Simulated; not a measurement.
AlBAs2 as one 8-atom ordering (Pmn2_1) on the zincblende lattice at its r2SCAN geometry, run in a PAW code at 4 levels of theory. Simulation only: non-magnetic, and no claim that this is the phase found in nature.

The PBE+SOC input:
```yaml
crystal:
  lattice:
    - [3.6639929087, 0.0, 0.0]
    - [0.0, 7.5024888911, 0.0]
    - [0.0, 0.0, 5.2300669959]
  atoms:
    - { symbol: B, position: [0.0, 0.6043782445, 0.0080490549] }
    - { symbol: As, position: [0.5, 0.6005328046, 0.7824540682] }
    - { symbol: B, position: [0.5, 0.3956217555, 0.5080490549] }
    - { symbol: As, position: [0.0, 0.3994671954, 0.2824540682] }
    - { symbol: Al, position: [0.0, 0.1361518901, 0.0006658936] }
    - { symbol: As, position: [0.5, 0.1548113716, 0.7088309833] }
    - { symbol: Al, position: [0.5, 0.8638481099, 0.5006658936] }
    - { symbol: As, position: [0.0, 0.8451886284, 0.2088309833] }
kpoints:
  mp_grid: { grid: [8, 4, 6] }
  band_path:
    path:
      - [0.0, 0.0, 0.0]
      - [0.5, 0.0, 0.0]
      - [0.5, 0.5, 0.0]
      - [0.0, 0.5, 0.0]
      - [0.0, 0.0, 0.5]
      - [0.5, 0.0, 0.5]
      - [0.5, 0.5, 0.5]
      - [0.0, 0.5, 0.5]
    npoints: 1
hamiltonian:
  xc: pbe
scf:
  occupations: { method: fermi_dirac, width: 0.02 }
  n_extra_bands: 12
magnetization:
  noncollinear: true
  spin_orbit: true
output:
  forces: true
  stress: true
  eigenvalues: true
  write_density: true
  write_potential: true
  elf: true
  volumetric_format: npy
```

Main results, then, where recorded, the levels near the gap in eV from the Fermi energy (columns number the bands from 0), one row a point of the path (Γ, X, S, Y, Z, U, R, T):
```
Crystal: 8 atoms, lattice volume = 143.770 Å³
Symmetry: 4 space group operations + 4 with time reversal
Magnetic group: BNS 31.124 (UNI 222)
```
```
Basis set: ecut = 420 eV, 2833 PW (Γ)
k-points: 60 of 192 (time reversal used)
SCF 1 converged in 9 iterations: F = -20812.719880 eV  dr2 = 4.93e-8
Free energy (F): -20812.719880 eV
Fermi energy:    9.103389 eV
--- Forces (eV/Å), atoms counted from 1 ---
  atom   1  B       0.00000    -0.00719    -0.04741
  atom   2  As      0.00000    -0.05501      0.09092
  atom   3  B       0.00000      0.00719    -0.04741
  atom   4  As      0.00000      0.05501      0.09092
  atom   5  Al      0.00000    -0.00907      0.08120
  atom   6  As      0.00000      0.09472    -0.12471
  atom   7  Al      0.00000      0.00907      0.08120
  atom   8  As      0.00000    -0.09472    -0.12471
--- Stress (GPa, compression-positive) ---
        1.607620       0.000000       0.000000
        0.000000       1.953926       0.000000
        0.000000       0.000000       1.917932
  P = ⅓ Tr σ = 1.8265 GPa (18.265 kbar)
```
```tsv
band_62	band_63	band_64	band_65	band_66	band_67	band_68	band_69	band_70	band_71	band_72	band_73	band_74	band_75	band_76	band_77
-2.252	-2.252	-1.423	-1.423	-0.899	-0.899	-0.673	-0.673	-0.255	-0.255	0.252	0.252	0.809	0.809	1.536	1.536
-3.697	-3.697	-3.577	-3.577	-3.501	-3.501	-2.010	-2.010	-2.009	-2.009	0.459	0.459	0.461	0.461	1.164	1.164
-3.991	-3.991	-3.596	-3.596	-3.583	-3.583	-2.997	-2.997	-2.969	-2.969	1.608	1.608	1.620	1.620	2.395	2.395
-2.639	-2.639	-2.593	-2.593	-1.895	-1.895	-0.968	-0.968	-0.360	-0.360	0.784	0.784	1.445	1.445	2.380	2.380
-2.965	-2.965	-1.867	-1.867	-1.867	-1.867	-1.150	-1.150	-1.150	-1.150	0.702	0.702	0.702	0.702	2.084	2.084
-4.613	-4.613	-2.055	-2.055	-2.030	-2.030	-1.892	-1.892	-1.868	-1.868	1.208	1.208	1.211	1.211	3.153	3.153
-4.171	-4.171	-2.959	-2.959	-2.907	-2.907	-2.767	-2.767	-2.766	-2.766	2.373	2.373	2.400	2.400	2.697	2.697
-3.089	-3.089	-2.028	-2.028	-2.028	-2.028	-1.240	-1.240	-1.240	-1.240	1.586	1.586	1.586	1.586	2.927	2.927
```

PBE+SOC gives a direct gap of 0.51 eV at Γ.

Problem. Another run on the same cell gave
```
Basis set: ecut = 500 eV, 3661 PW (Γ)
k-points: 60 of 192 (time reversal used)
SCF 1 converged in 7 iterations: F = -20853.860203 eV  dr2 = 3.92e-8
Free energy (F): -20853.860203 eV
Fermi energy:    8.667569 eV
--- Forces (eV/Å), atoms counted from 1 ---
  atom   1  B       0.00000    -0.00126      0.00658
  atom   2  As      0.00000      0.00024    -0.00509
  atom   3  B       0.00000      0.00126      0.00658
  atom   4  As      0.00000    -0.00024    -0.00509
  atom   5  Al      0.00000    -0.00071      0.00371
  atom   6  As      0.00000    -0.00014    -0.00518
  atom   7  Al      0.00000      0.00071      0.00371
  atom   8  As      0.00000      0.00014    -0.00518
--- Stress (GPa, compression-positive) ---
       -0.089506       0.000000       0.000000
        0.000000       0.011108       0.000000
        0.000000       0.000000       0.041775
  P = ⅓ Tr σ = -0.0122 GPa (-0.122 kbar)
```
```tsv
band_31	band_32	band_33	band_34	band_35	band_36	band_37	band_38
-2.019	-1.196	-0.530	-0.431	0.000	0.831	1.336	2.179
-3.576	-3.403	-3.403	-1.802	-1.802	1.054	1.054	1.743
-3.850	-3.441	-3.441	-2.794	-2.794	2.216	2.216	3.045
-2.441	-2.385	-1.620	-0.693	-0.102	1.326	2.040	2.960
-2.783	-1.643	-1.643	-0.921	-0.921	1.253	1.253	2.762
-4.476	-1.763	-1.763	-1.721	-1.721	1.880	1.880	3.798
-3.984	-2.729	-2.729	-2.583	-2.583	2.999	2.999	3.365
-2.925	-1.785	-1.785	-1.013	-1.013	2.150	2.150	3.624
```
Which level of theory and mesh gave it?

Solution. It is r2SCAN, on 8×4×6; the blocks that differ from the first input, but for the band path:
```yaml
hamiltonian:
  xc: r2scan
scf:
  occupations: { method: fixed }
  n_extra_bands: 6
```
(magnetization left out)
r2SCAN gives a direct gap of 0.83 eV at Γ. The mean stress is close to zero (-0.01 GPa).

Problem. Another run on the same cell gave
```
Basis set: ecut = 420 eV, 2833 PW (Γ)
k-points: 18 of 32 (time reversal used)
SCF 1 stopped early in 5 iterations: F = -20811.989244 eV  dr2 = 1.96e-6
SCF 2 stopped early in 9 iterations: F = -20818.120146 eV  dr2 = 7.23e-7
hybrid outer 1: dexx = +2.189e-2 eV, tail = 1.85e-4 eV
SCF 3 converged in 5 iterations: F = -20818.121033 eV  dr2 = 1.27e-9
hybrid outer 2: dexx = +1.659e-6 eV, tail = 5.16e-8 eV, Δε = 1.70e-3 eV, ΔF = 1.58e-3 eV/Å
Free energy (F): -20818.121034 eV
Fermi energy:    8.425393 eV
--- Forces (eV/Å), atoms counted from 1 ---
  atom   1  B       0.00000      0.03972    -0.01601
  atom   2  As      0.00000    -0.02527      0.08969
  atom   3  B       0.00000    -0.03972    -0.01601
  atom   4  As      0.00000      0.02527      0.08969
  atom   5  Al      0.00000    -0.01106      0.01723
  atom   6  As      0.00000      0.08605    -0.09087
  atom   7  Al      0.00000      0.01106      0.01723
  atom   8  As      0.00000    -0.08605    -0.09087
--- Stress (GPa, compression-positive) ---
       -0.052240       0.000000       0.000000
        0.000000       0.084459       0.000000
        0.000000       0.000000      -1.078560
  P = ⅓ Tr σ = -0.3488 GPa (-3.488 kbar)
```
```tsv
band_31	band_32	band_33	band_34	band_35	band_36	band_37	band_38
-2.096	-1.260	-0.546	-0.426	0.000	1.173	1.769	2.717
-3.717	-3.541	-3.541	-1.860	-1.860	1.367	1.367	2.096
-3.998	-3.574	-3.574	-2.902	-2.902	2.567	2.567	3.468
-2.556	-2.445	-1.649	-0.730	-0.102	1.784	2.501	3.396
-2.886	-1.680	-1.680	-0.967	-0.967	1.689	1.689	3.170
-4.681	-1.814	-1.814	-1.776	-1.776	2.268	2.268	4.321
-4.184	-2.825	-2.825	-2.666	-2.666	3.403	3.403	3.847
-3.009	-1.829	-1.829	-1.061	-1.061	2.648	2.648	4.052
```
Which level of theory and mesh gave it?

Solution. It is HSE06, judged by the exchange loop and the size of the gap (a near hybrid could fit too), on 4×2×4; the blocks that differ from the first input, but for the band path:
```yaml
kpoints:
  mp_grid: { grid: [4, 2, 4] }
hamiltonian:
  xc: hse06
scf:
  occupations: { method: fixed }
  n_extra_bands: 6
```
(magnetization left out)
With HSE06 the gap is 1.17 eV and direct, at Γ. The mean pressure at these positions is -0.3 GPa, compression counted positive. The stress of a hybrid is loosely converged here.

Problem. Another run on the same cell gave
```
Basis set: ecut = 420 eV, 2833 PW (Γ)
k-points: 18 of 32 (time reversal used)
SCF 1 stopped early in 5 iterations: F = -20811.989909 eV  dr2 = 1.99e-6
SCF 2 stopped early in 8 iterations: F = -20818.413840 eV  dr2 = 8.76e-6
hybrid outer 1: dexx = +3.164e-2 eV, tail = 2.45e-4 eV
SCF 3 converged in 7 iterations: F = -20818.414885 eV  dr2 = 3.48e-10
hybrid outer 2: dexx = +5.180e-6 eV, tail = 1.13e-7 eV, Δε = 3.09e-3 eV, ΔF = 3.58e-3 eV/Å
SCF 4 converged in 2 iterations: F = -20818.414886 eV  dr2 = 1.36e-10
hybrid outer 3: dexx = +6.694e-10 eV, tail = 3.77e-10 eV, Δε = 3.78e-5 eV, ΔF = 7.45e-5 eV/Å
Free energy (F): -20818.414886 eV
Fermi energy:    8.082557 eV
--- Forces (eV/Å), atoms counted from 1 ---
  atom   1  B       0.00000      0.03903    -0.01847
  atom   2  As      0.00000    -0.02232      0.08883
  atom   3  B       0.00000    -0.03903    -0.01847
  atom   4  As      0.00000      0.02232      0.08883
  atom   5  Al      0.00000    -0.00930      0.01465
  atom   6  As      0.00000      0.08185    -0.08500
  atom   7  Al      0.00000      0.00930      0.01465
  atom   8  As      0.00000    -0.08185    -0.08500
--- Stress (GPa, compression-positive) ---
       -0.181676       0.000000       0.000000
        0.000000      -0.032162       0.000000
        0.000000       0.000000      -1.164065
  P = ⅓ Tr σ = -0.4593 GPa (-4.593 kbar)
```
```tsv
band_31	band_32	band_33	band_34	band_35	band_36	band_37	band_38
-2.119	-1.286	-0.545	-0.409	0.000	1.853	2.464	3.400
-3.753	-3.578	-3.578	-1.882	-1.882	2.038	2.038	2.778
-4.037	-3.615	-3.615	-2.931	-2.931	3.253	3.253	4.167
-2.591	-2.475	-1.653	-0.736	-0.109	2.478	3.190	4.087
-2.919	-1.691	-1.691	-0.988	-0.988	2.368	2.368	3.857
-4.744	-1.828	-1.828	-1.791	-1.791	2.944	2.944	5.029
-4.233	-2.855	-2.855	-2.696	-2.696	4.098	4.098	4.547
-3.036	-1.840	-1.840	-1.085	-1.085	3.344	3.344	4.750
```
Which level of theory and mesh gave it?

Solution. It is PBE0, judged by the exchange loop and the size of the gap (a near hybrid could fit too), on 4×2×4; the blocks that differ from the first input, but for the band path:
```yaml
kpoints:
  mp_grid: { grid: [4, 2, 4] }
hamiltonian:
  xc: pbe0
scf:
  occupations: { method: fixed }
  n_extra_bands: 6
```
(magnetization left out)
With PBE0 the gap is 1.85 eV and direct, at Γ. With the atoms held, the mean pressure is -0.5 GPa (compression positive). The stress of a hybrid is loosely converged here.

Small level splittings and stresses of the hybrids carry the error of their coarser meshes.

Totals of different functionals, or with and without spin-orbit coupling, can't be compared.

Only the levels marked +SOC include spin-orbit coupling.

The meshes of the hybrids are coarse, so their gaps aren't converged to the digits shown.

Timing: 7 timed runs behind this (inputs of 8 atoms) needed 35 s to 6.3 min of wall time each (median 2 min), on 4 threads of Intel Xeon at 2.5 GHz (Skylake/Cascade Lake). Among them: PBE band structure, 35 s; r2SCAN single point, 49 s; r2SCAN relaxation, 1.9 min; PBE relaxation, 2 min; PBE0 single point, 4.9 min; HSE06 single point, 6.3 min. Launch command: `dft run input.yaml --threads 4 --pin off --max-ram 6451MiB --backend cpu --events-out ev --progress --plain --runs-dir out`. The times give a sense of scale, and aren't a controlled comparison. The hosts were shared with other jobs. The program was a development build.
